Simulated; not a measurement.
# Relaxing palladium (omega (AlB2-type))

These are results of DFT, revPBE, plane waves (420 eV) with PAW, scalar-relativistic, not measurements. (PAW data from PBE, frozen cores regenerated.)

k-point mesh 8×8×12, Fermi-Dirac smearing 0.05 eV, starting moments 0.50 ×3 μB. Cell and atoms relax.

Starting structure:

```
Pd
1.0
     4.36466    0.00000    0.00000
    -2.18233    3.77991    0.00000
     0.00000    0.00000    2.67554
Pd
3
Direct
  0.00000 0.00000 0.00000
  0.33333 0.66667 0.50000
  0.66667 0.33333 0.50000
```

What cell does the relaxation end in?

P6/mmm with a = 4.538 Å, c = 2.691 Å (c/a = 0.593); 16.00 Å³ per atom against 14.71 at the start (8.7 %).

How much energy does the relaxation gain?

66.1 meV per atom.

Which magnetic state does it end in?

non-magnetic.

Timing: the revPBE relaxation behind this (3 atoms in its input) took 71 s on 2 threads of Arm Neoverse V2. The host was shared, so the time is rough. The program was a development build.
